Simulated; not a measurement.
A relaxation computed with an electronic-structure code, from input to last step.

```yaml
crystal:
  lattice:
    - [4.11104398, 0.0, 0.0]
    - [-1.7155439368, 3.7626117164, 0.0]
    - [-2.2593660661, 2.1810607435, 5.5236544581]
  atoms:
    - { symbol: Ca, position: [0.3213624562, 0.3443331411, 0.1253383818] }
    - { symbol: P, position: [0.248500948, 0.4326251497, 0.5225691429] }
    - { symbol: P, position: [0.917121206, 0.7248895273, 0.450336219] }
    - { symbol: P, position: [0.3037116498, 0.6170720358, 0.7049918259] }
basis:
  ecutwfc: 420
kpoints:
  mp_grid: { grid: [6, 6, 4] }
hamiltonian:
  xc: pbe
scf:
  occupations: { method: gaussian, width: 0.1 }
  lower_state_search: "off"
output:
  forces: true
  stress: true
  eigenvalues: true
relax:
  adjacent_minimum: "off"
  f_tol: 0.04
  max_steps: 70
  cell: { stress_tol: 0.4 }
```

```bash
dft run input.yaml --threads 1 --pin off --max-ram 2560MiB --backend cpu --events-out ev --progress --plain --runs-dir out
```

Level of theory: DFT PBE, scalar-relativistic, plane waves, PAW.

Of 24 frames 10 are shown, positions in Å and forces in eV/Å; the SCF threshold varies from step to step. Steps run on the plane waves of an earlier cell, with a Pulay correction in the pressure. The basis is chosen afresh for the last frame, the zero of the energies, and at times for earlier ones too; energy and pressure step there, also at an unchanged geometry. Here that happened at step 21 (-9 meV/atom, 0.4 GPa); the frames before carry an error of that size.

```xyz
4
Lattice="4.1110 0.0000 0.0000 -1.7155 3.7626 0.0000 -2.2594 2.1811 5.5237" Properties=species:S:1:pos:R:3:forces:R:3 pbc="T T T" step=1 free_energy_over_end_meV_per_atom=2531.34 pressure_GPa=52.86
Ca    0.4472    1.5690    0.6923   -0.1729    0.2678    3.8409
P    -0.9013    2.7676    2.8865   12.7229  -22.5662  -19.8930
P     1.5093    3.7097    2.4875   -8.0175    0.2417   -6.5649
P    -1.4029    3.8594    3.8941   -4.5324   22.0567   22.6170
4
Lattice="4.5501 0.0458 -0.1507 -1.8568 4.0249 0.1972 -2.6789 2.5162 5.8401" Properties=species:S:1:pos:R:3:forces:R:3 pbc="T T T" step=4 free_energy_over_end_meV_per_atom=275.51 pressure_GPa=2.56
Ca    0.7272    1.5926    1.2100    0.2200   -0.1054    0.3221
P    -1.0126    3.1261    2.7590    0.4770   -0.8496   -0.3615
P     1.3612    3.9793    2.5031   -0.4209    0.1854   -0.1994
P    -1.6931    4.4500    4.2071   -0.2761    0.7695    0.2389
4
Lattice="4.5601 0.2071 -0.2276 -1.7134 4.2295 0.1421 -2.7021 2.4571 5.5764" Properties=species:S:1:pos:R:3:forces:R:3 pbc="T T T" step=6 free_energy_over_end_meV_per_atom=203.96 pressure_GPa=0.47
Ca    0.8237    1.5316    1.1866    0.0245    0.1809   -0.1431
P    -0.8505    3.2499    2.7148    0.4944   -0.0633   -0.0251
P     1.4326    4.1826    2.1331   -0.2909    0.0270    0.2295
P    -1.7429    4.7996    3.9145   -0.2281   -0.1445   -0.0613
4
Lattice="4.6181 0.0230 -0.1681 -1.9061 4.6668 -0.1604 -2.7517 2.3597 5.0840" Properties=species:S:1:pos:R:3:forces:R:3 pbc="T T T" step=9 free_energy_over_end_meV_per_atom=124.84 pressure_GPa=-0.62
Ca    0.8979    1.4243    1.0945   -0.0927    0.1675   -0.0648
P    -0.7546    3.5256    2.3123   -0.0589   -0.1070    0.2421
P     1.1756    4.2947    1.6903   -0.1173    0.0699   -0.0525
P    -2.0501    4.9401    3.4296    0.2690   -0.1303   -0.1249
4
Lattice="4.7703 -0.0049 -0.1113 -1.9951 4.4712 -0.0461 -2.7738 2.4574 5.1524" Properties=species:S:1:pos:R:3:forces:R:3 pbc="T T T" step=11 free_energy_over_end_meV_per_atom=103.96 pressure_GPa=0.25
Ca    0.9247    1.4648    1.0873   -0.0218    0.1019   -0.1107
P    -0.6734    3.3903    2.5790   -0.1134   -0.1990   -0.1371
P     1.1577    4.2492    1.8550    0.2040   -0.1108    0.1178
P    -2.0963    4.7922    3.4725   -0.0688    0.2081    0.1300
4
Lattice="4.9306 0.1811 0.0680 -1.8918 3.9252 -0.0168 -2.5223 2.2366 5.2350" Properties=species:S:1:pos:R:3:forces:R:3 pbc="T T T" step=14 free_energy_over_end_meV_per_atom=56.03 pressure_GPa=-1.09
Ca    1.1146    1.2625    0.9122    0.1320   -0.0583    0.0654
P    -0.3724    3.0062    2.8876    0.2541   -0.1042   -0.0723
P     1.4925    3.8453    2.1957   -0.1399    0.0759    0.0622
P    -1.9624    4.5605    3.5307   -0.2462    0.0867   -0.0552
4
Lattice="4.9578 0.1148 0.1822 -1.9638 3.8264 -0.2145 -2.4191 1.9794 4.8223" Properties=species:S:1:pos:R:3:forces:R:3 pbc="T T T" step=16 free_energy_over_end_meV_per_atom=41.19 pressure_GPa=0.83
Ca    1.3585    1.0683    0.8321   -0.3896    0.0464   -0.5843
P    -0.4093    2.7467    2.6098    0.3435    0.1230   -0.0018
P     1.4263    3.6666    1.9302    0.5688   -0.0342    0.7641
P    -2.0209    4.4012    3.1953   -0.5230   -0.1352   -0.1779
4
Lattice="4.9715 0.1541 0.2451 -1.9336 3.8093 -0.3502 -2.3212 1.7968 4.6754" Properties=species:S:1:pos:R:3:forces:R:3 pbc="T T T" step=19 free_energy_over_end_meV_per_atom=13.19 pressure_GPa=0.39
Ca    1.3398    0.9389    0.6900   -0.1240   -0.0074    0.2174
P    -0.2844    2.7158    2.5519    0.0967    0.0609   -0.2311
P     1.5490    3.5983    1.8608    0.0322   -0.0354    0.0905
P    -1.9849    4.3345    3.0250   -0.0049   -0.0181   -0.0768
4
Lattice="4.9707 0.1628 0.2278 -1.9253 3.8065 -0.3833 -2.3394 1.7333 4.7111" Properties=species:S:1:pos:R:3:forces:R:3 pbc="T T T" step=21 free_energy_over_end_meV_per_atom=0.72 pressure_GPa=0.43
Ca    1.2845    0.9022    0.7047   -0.0060   -0.0185    0.0002
P    -0.2774    2.7050    2.5285   -0.0309   -0.0138    0.0079
P     1.5604    3.5686    1.8467    0.0158    0.0185   -0.0142
P    -1.9645    4.3069    3.0111    0.0211    0.0137    0.0061
4
Lattice="5.0066 0.1634 0.2763 -1.9397 3.8045 -0.3972 -2.2936 1.7412 4.7084" Properties=species:S:1:pos:R:3:forces:R:3 pbc="T T T" step=24 free_energy_over_end_meV_per_atom=0.00 pressure_GPa=-0.01
Ca    1.3266    0.9039    0.7267    0.0019    0.0015    0.0069
P    -0.2484    2.7079    2.5405   -0.0005   -0.0023   -0.0111
P     1.5978    3.5791    1.8734   -0.0004    0.0013    0.0028
P    -1.9568    4.3029    3.0028   -0.0009   -0.0004    0.0014
```

The start is a random arrangement. At the end the space group is Cm (tolerance 0.05 Å).

The run took 6.7 min on 1 thread of Arm Neoverse V1, with other jobs on the host, peak memory 0.41 GiB.

The k mesh is coarse.